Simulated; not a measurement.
# A two-dimensional sheet of ZrSe₂ of the 1T type: a line through an energy map

How does the energy of a two-dimensional sheet of ZrSe₂ of the 1T type (3 atoms in the cell) vary with thickness: height of Se2 above Se3, all heights scaled alike, at lattice constant a of the sheet (both vectors scaled alike) = 3.567 Å?

Method: DFT PBE+D3(BJ), scalar-relativistic, plane waves, PAW.

20 further runs of the same task are left out: 20 set aside as unsound or not needed.

## Step 1: The structure to begin with

Symmetry: P-3m1, No. 164, trigonal system. Conventional cell: a = 3.567 Å, b = 3.567 Å, c = 32.000 Å, α = 90.00°, β = 90.00°, γ = 120.00°. Zr (site symmetry -3m) has 6 Se at 2.56 Å as nearest neighbours. Around Se (site symmetry 3m) lie 3 Zr at 2.56 Å.

As a file:

```cif
data_structure
_symmetry_space_group_name_H-M 'P 1'
_symmetry_Int_Tables_number 1
_cell_length_a 3.5670
_cell_length_b 3.5670
_cell_length_c 32.0000
_cell_angle_alpha 90.000
_cell_angle_beta 90.000
_cell_angle_gamma 120.000
_cell_volume 352.60
loop_
_atom_site_label
_atom_site_type_symbol
_atom_site_fract_x
_atom_site_fract_y
_atom_site_fract_z
_atom_site_occupancy
Zr1 Zr 0.00000 0.00000 0.50000 1
Se1 Se 0.33333 0.66667 0.54764 1
Se2 Se 0.66667 0.33333 0.45236 1
```

This is the geometry of the first run shown, built on a cell relaxed beforehand with the same method.

## Step 2: Plan of the line

Atoms count from 1 in the order of the input.

The lattice constant and the thickness of a sheet are varied, nothing relaxed.

First coordinate, lattice constant a of the sheet (both vectors scaled alike): 7 values from 3.567 to 3.942 Å. Second coordinate, thickness: height of Se2 above Se3, all heights scaled alike: 7 values from 2.980 to 3.395 Å.

Nothing else is relaxed. Points are written as (first, second).

## Step 3: Point (3.567 Å, 3.049 Å)

The sheet is isolated along c: the input cuts the Coulomb interaction between periodic copies.

input.yaml

```yaml
crystal:
  lattice:
    - [3.567, 0.0, 0.0]
    - [-1.7835, 3.0891126153, 0.0]
    - [0.0, 0.0, 32.0]
  atoms:
    - { symbol: Zr, position: [0.0, 0.0, 0.5] }
    - { symbol: Se, position: [0.3333333333, 0.6666666667, 0.547640625] }
    - { symbol: Se, position: [0.6666666667, 0.3333333333, 0.452359375] }
  periodic: [true, true, false]
basis:
  ecutwfc: 420
kpoints:
  mp_grid: { grid: [12, 12, 1] }
hamiltonian:
  xc: pbe
  dispersion: d3bj
scf:
  occupations: { method: gaussian, width: 0.02 }
output:
  forces: true
  stress: true
  eigenvalues: true
```

Command:

```
> dft run input.yaml --threads 1 --pin off --max-ram 3072MiB --backend cpu --events-out ev --progress --plain --runs-dir out
```

The program printed, shortened:

```text
Warning: RAYON_NUM_THREADS=1 ignored (pool sized by the plan → 1); use --threads N
[...]
Pseudopotentials: kind: paw
Pseudopotential: Zr, paw, valence charge 12, recommended cutoff 420 eV (normal), Zr.paw
Pseudopotential: Se, paw, valence charge 16, recommended cutoff 420 eV (normal), Se.paw
Functional definition: PBE
[...]
Crystal: 3 atoms, lattice volume = 352.604 Å³
Basis set: ecut = 420 eV, 6785 PW (Γ), exchange–correlation on 48×48×432 points (8 copies of the dense FFT grid, shifted against one another)
Bands: 27, of which v1, the nominal top of the filled ones, is band 22 counted from 1 (21 counted from 0)
Symmetry: 12 space group operations
Space group: P-3m1 (ITA 164), of the structure as read, at distance tolerance 7.1e-5 Å
k-points: 19 of 144
[...]
SCF iter   1: F=—  HF=-15126.417407 eV  |F-HF|=—  |Δ(HF+E_count)|=         —  Δρ=7.28e-4  dr2=1.39e-3  ethr=1.77e-3  ⟨swp⟩=12.8  Hψ=3187  notcnv=0
[...]
SCF iter   6: F=-15126.413849 eV  HF=-15126.413848 eV  |F-HF|=5.86e-7  |Δ(HF+E_count)|=   1.06e-6  Δρ=2.87e-6  dr2=2.54e-8  ethr=2.27e-10  ⟨swp⟩=15.4  Hψ=2968  notcnv=0
[...]
SCF converged after 6 iterations
Free energy (F): -15126.413849 eV
[...]
E sigma→0 (E₀):  -15126.413845 eV
Entropy (-TS):   -0.000008 eV (-0.003 meV/atom)
Fermi energy:    -5.084962 eV
[...]
--- Forces (eV/Å), atoms counted from 1 ---
  atom   1  Zr     0.00000000     0.00000000     0.00000000
  atom   2  Se     0.00000000    -0.00000000     1.95230290
  atom   3  Se    -0.00000000     0.00000000    -1.95230290
[...]
--- 2D stress c σ (N/m, compression-positive) ---
        9.896519       0.000000       0.000000
        0.000000       9.896519       0.000000
        0.000000       0.000000       0.000000
  P = ½ c Tr σ = 9.8965 N/m
--- Band table (eV; the first three rows and the last of 19) ---
[...]
```

It took 9.5 s on 1 thread of Arm Neoverse V2, shared host; peak memory 0.61 GiB.

Read from this run: gap on the mesh 0.08 eV (a mesh can miss band crossings, so it may be none).

## Step 4: The run at (3.567 Å, 3.119 Å)

Changes to input.yaml since step 3:

```diff
@@ -7,4 +7,4 @@
     - { symbol: Zr, position: [0.0, 0.0, 0.5] }
-    - { symbol: Se, position: [0.3333333333, 0.6666666667, 0.547640625] }
-    - { symbol: Se, position: [0.6666666667, 0.3333333333, 0.452359375] }
+    - { symbol: Se, position: [0.3333333333, 0.6666666667, 0.548734375] }
+    - { symbol: Se, position: [0.6666666667, 0.3333333333, 0.451265625] }
   periodic: [true, true, false]
```

Command:

```
> dft run input.yaml --threads 1 --pin off --max-ram 3072MiB --backend cpu --events-out ev --progress --plain --runs-dir out
```

The program printed, shortened:

```text
Warning: RAYON_NUM_THREADS=1 ignored (pool sized by the plan → 1); use --threads N
[...]
[... 4 set-up lines as earlier in the session ...]
[...]
Crystal: 3 atoms, lattice volume = 352.604 Å³
Basis set: ecut = 420 eV, 6785 PW (Γ), exchange–correlation on 48×48×432 points (8 copies of the dense FFT grid, shifted against one another)
Bands: 27, of which v1, the nominal top of the filled ones, is band 22 counted from 1 (21 counted from 0)
[... 2 set-up lines as earlier in the session ...]
k-points: 19 of 144
[...]
SCF iter   1: F=—  HF=-15126.538521 eV  |F-HF|=—  |Δ(HF+E_count)|=         —  Δρ=8.78e-4  dr2=2.78e-3  ethr=1.77e-3  ⟨swp⟩=13.1  Hψ=3204  notcnv=0
[...]
SCF iter   6: F=-15126.534279 eV  HF=-15126.534279 eV  |F-HF|=1.34e-7  |Δ(HF+E_count)|=   1.57e-7  Δρ=1.82e-6  dr2=8.20e-9  ethr=2.27e-10  ⟨swp⟩=15.4  Hψ=2921  notcnv=0
[...]
SCF converged after 6 iterations
Free energy (F): -15126.534279 eV
[...]
E sigma→0 (E₀):  -15126.534111 eV
Entropy (-TS):   -0.000338 eV (-0.113 meV/atom)
Fermi energy:    -5.110306 eV
[...]
--- Forces (eV/Å), atoms counted from 1 ---
  atom   1  Zr    -0.00000000     0.00000000     0.00000000
  atom   2  Se     0.00000000    -0.00000000     1.50256857
  atom   3  Se    -0.00000000     0.00000000    -1.50256857
[...]
--- 2D stress c σ (N/m, compression-positive) ---
        8.401812       0.000000       0.000000
        0.000000       8.401812       0.000000
        0.000000       0.000000       0.000000
  P = ½ c Tr σ = 8.4018 N/m
--- Band table (eV; the first three rows and the last of 19) ---
[...]
```

Run time: 9.6 s. Hardware: 1 thread of Arm Neoverse V2, shared host; peak memory 0.61 GiB.

From the log: work function 5.11 eV.

## Step 5: Grid point (3.567 Å, 3.257 Å)

Changes to input.yaml since step 4:

```diff
@@ -7,4 +7,4 @@
     - { symbol: Zr, position: [0.0, 0.0, 0.5] }
-    - { symbol: Se, position: [0.3333333333, 0.6666666667, 0.548734375] }
-    - { symbol: Se, position: [0.6666666667, 0.3333333333, 0.451265625] }
+    - { symbol: Se, position: [0.3333333333, 0.6666666667, 0.550890625] }
+    - { symbol: Se, position: [0.6666666667, 0.3333333333, 0.449109375] }
   periodic: [true, true, false]
```

Command:

```
> dft run input.yaml --threads 1 --pin off --max-ram 3072MiB --backend cpu --events-out ev --progress --plain --runs-dir out
```

The program printed, shortened:

```text
Warning: RAYON_NUM_THREADS=1 ignored (pool sized by the plan → 1); use --threads N
[...]
[... 4 set-up lines as earlier in the session ...]
[...]
Crystal: 3 atoms, lattice volume = 352.604 Å³
Basis set: ecut = 420 eV, 6785 PW (Γ), exchange–correlation on 48×48×432 points (8 copies of the dense FFT grid, shifted against one another)
Bands: 27, of which v1, the nominal top of the filled ones, is band 22 counted from 1 (21 counted from 0)
[... 2 set-up lines as earlier in the session ...]
k-points: 19 of 144
[...]
SCF iter   1: F=—  HF=-15126.684371 eV  |F-HF|=—  |Δ(HF+E_count)|=         —  Δρ=7.43e-4  dr2=1.59e-3  ethr=1.77e-3  ⟨swp⟩=12.8  Hψ=3187  notcnv=0
[...]
SCF iter   6: F=-15126.679592 eV  HF=-15126.679592 eV  |F-HF|=2.03e-9  |Δ(HF+E_count)|=   1.12e-7  Δρ=2.53e-6  dr2=3.64e-8  ethr=2.27e-10  ⟨swp⟩=14.9  Hψ=2811  notcnv=0
[...]
SCF converged after 6 iterations
Free energy (F): -15126.679592 eV
[...]
E sigma→0 (E₀):  -15126.679485 eV
Entropy (-TS):   -0.000214 eV (-0.071 meV/atom)
Fermi energy:    -5.222548 eV
[...]
--- Forces (eV/Å), atoms counted from 1 ---
  atom   1  Zr     0.00000000    -0.00000000     0.00000000
  atom   2  Se     0.00000000    -0.00000000     0.60872915
  atom   3  Se    -0.00000000     0.00000000    -0.60872915
[...]
--- 2D stress c σ (N/m, compression-positive) ---
        6.094466      -0.000000       0.000000
        0.000000       6.094466       0.000000
        0.000000       0.000000       0.000000
  P = ½ c Tr σ = 6.0945 N/m
--- Band table (eV; the first three rows and the last of 19) ---
[...]
```

It took 9.9 s on 1 thread of Arm Neoverse V2, shared host; peak memory 0.61 GiB.

This gives work function 5.22 eV.

## Step 6: Point (3.567 Å, 3.326 Å)

Changes to input.yaml since step 5:

```diff
@@ -7,4 +7,4 @@
     - { symbol: Zr, position: [0.0, 0.0, 0.5] }
-    - { symbol: Se, position: [0.3333333333, 0.6666666667, 0.550890625] }
-    - { symbol: Se, position: [0.6666666667, 0.3333333333, 0.449109375] }
+    - { symbol: Se, position: [0.3333333333, 0.6666666667, 0.55196875] }
+    - { symbol: Se, position: [0.6666666667, 0.3333333333, 0.44803125] }
   periodic: [true, true, false]
```

Command:

```
> dft run input.yaml --threads 1 --pin off --max-ram 3072MiB --backend cpu --events-out ev --progress --plain --runs-dir out
```

The program printed, shortened:

```text
Warning: RAYON_NUM_THREADS=1 ignored (pool sized by the plan → 1); use --threads N
[...]
[... 4 set-up lines as earlier in the session ...]
[...]
Crystal: 3 atoms, lattice volume = 352.604 Å³
Basis set: ecut = 420 eV, 6785 PW (Γ), exchange–correlation on 48×48×432 points (8 copies of the dense FFT grid, shifted against one another)
Bands: 27, of which v1, the nominal top of the filled ones, is band 22 counted from 1 (21 counted from 0)
[... 2 set-up lines as earlier in the session ...]
k-points: 19 of 144
[...]
SCF iter   1: F=—  HF=-15126.711189 eV  |F-HF|=—  |Δ(HF+E_count)|=         —  Δρ=7.11e-4  dr2=1.41e-3  ethr=1.77e-3  ⟨swp⟩=12.8  Hψ=3229  notcnv=0
[...]
SCF iter   6: F=-15126.706895 eV  HF=-15126.706895 eV  |F-HF|=3.14e-8  |Δ(HF+E_count)|=   5.47e-8  Δρ=2.88e-6  dr2=8.15e-8  ethr=2.27e-10  ⟨swp⟩=14.6  Hψ=2985  notcnv=0
[...]
SCF converged after 6 iterations
Free energy (F): -15126.706895 eV
[...]
E sigma→0 (E₀):  -15126.706766 eV
Entropy (-TS):   -0.000258 eV (-0.086 meV/atom)
Fermi energy:    -5.272710 eV
[...]
--- Forces (eV/Å), atoms counted from 1 ---
  atom   1  Zr     0.00000000     0.00000000     0.00000000
  atom   2  Se     0.00000000    -0.00000000     0.18785707
  atom   3  Se    -0.00000000     0.00000000    -0.18785707
[...]
--- 2D stress c σ (N/m, compression-positive) ---
        5.098452       0.000000       0.000000
        0.000000       5.098452       0.000000
        0.000000       0.000000       0.000000
  P = ½ c Tr σ = 5.0985 N/m
--- Band table (eV; the first three rows and the last of 19) ---
[...]
```

It took 9.4 s on 1 thread of Arm Neoverse V2, shared host; peak memory 0.61 GiB.

From the log: work function 5.27 eV.

## Step 7: The run at (3.567 Å, 3.395 Å)

Changes to input.yaml since step 6:

```diff
@@ -7,4 +7,4 @@
     - { symbol: Zr, position: [0.0, 0.0, 0.5] }
-    - { symbol: Se, position: [0.3333333333, 0.6666666667, 0.55196875] }
-    - { symbol: Se, position: [0.6666666667, 0.3333333333, 0.44803125] }
+    - { symbol: Se, position: [0.3333333333, 0.6666666667, 0.553046875] }
+    - { symbol: Se, position: [0.6666666667, 0.3333333333, 0.446953125] }
   periodic: [true, true, false]
```

Command:

```
> dft run input.yaml --threads 1 --pin off --max-ram 3072MiB --backend cpu --events-out ev --progress --plain --runs-dir out
```

The program printed, shortened:

```text
Warning: RAYON_NUM_THREADS=1 ignored (pool sized by the plan → 1); use --threads N
[...]
[... 4 set-up lines as earlier in the session ...]
[...]
Crystal: 3 atoms, lattice volume = 352.604 Å³
Basis set: ecut = 420 eV, 6785 PW (Γ), exchange–correlation on 48×48×432 points (8 copies of the dense FFT grid, shifted against one another)
Bands: 27, of which v1, the nominal top of the filled ones, is band 22 counted from 1 (21 counted from 0)
[... 2 set-up lines as earlier in the session ...]
k-points: 19 of 144
[...]
SCF iter   1: F=—  HF=-15126.711353 eV  |F-HF|=—  |Δ(HF+E_count)|=         —  Δρ=9.74e-4  dr2=3.73e-3  ethr=1.77e-3  ⟨swp⟩=12.7  Hψ=3210  notcnv=0
[...]
SCF iter   7: F=-15126.707335 eV  HF=-15126.707335 eV  |F-HF|=3.84e-8  |Δ(HF+E_count)|=   1.87e-7  Δρ=1.87e-6  dr2=1.95e-8  ethr=2.27e-10  ⟨swp⟩=14.3  Hψ=2879  notcnv=0
[...]
SCF converged after 7 iterations
Free energy (F): -15126.707335 eV
[...]
E sigma→0 (E₀):  -15126.706892 eV
Entropy (-TS):   -0.000886 eV (-0.295 meV/atom)
Fermi energy:    -5.258443 eV
[...]
--- Forces (eV/Å), atoms counted from 1 ---
  atom   1  Zr     0.00000000    -0.00000000     0.00000000
  atom   2  Se    -0.00000000    -0.00000000    -0.16039761
  atom   3  Se     0.00000000     0.00000000     0.16039761
[...]
--- 2D stress c σ (N/m, compression-positive) ---
        3.928880      -0.000000       0.000000
        0.000000       3.928880       0.000000
        0.000000       0.000000       0.000000
  P = ½ c Tr σ = 3.9289 N/m
--- Band table (eV; the first three rows and the last of 19) ---
[...]
```

Run time: 9.6 s. Hardware: 1 thread of Arm Neoverse V2, shared host; peak memory 0.61 GiB.

Read from this run: work function 5.26 eV.

## Step 8: The line in numbers

| thickness: height of Se2 above Se3, all heights scaled alike (Å) | step | energy (meV/atom) | slope (meV/atom per Å) | band gap on the k-mesh (eV) |
| --- | --- | --- | --- | --- |
| 2.980 | – | 148 | −815 | 0.185 |
| 3.049 | 3 | 98 | −651 | 0.079 |
| 3.119 | 4 | 58 | −501 | 0.000 |
| 3.188 | – | 28 | −350 | 0.000 |
| 3.257 | 5 | 9 | −203 | 0.000 |
| 3.326 | 6 | 0.15 | −63 | 0.000 |
| 3.395 | 7 | 0 | 53 | 0.000 |

Energies count from the lowest point of the line. Rows without a step come from runs not printed here or follow by symmetry. Slopes come from the forces (and the stress, where the cell changes), not from differences of energies.

In words: The lowest point computed is at the end of the line, 3.395 Å, but the slope there points inward, so the minimum lies between it and the next point. The highest point computed, at 2.980 Å, lies 148 meV/atom above the lowest. The gap on the mesh reads zero on part of the line; semilocal functionals close small gaps early. This is one cut through a surface in two coordinates; the map's lowest point lies off it. The gap on the mesh closes on part of the grid.
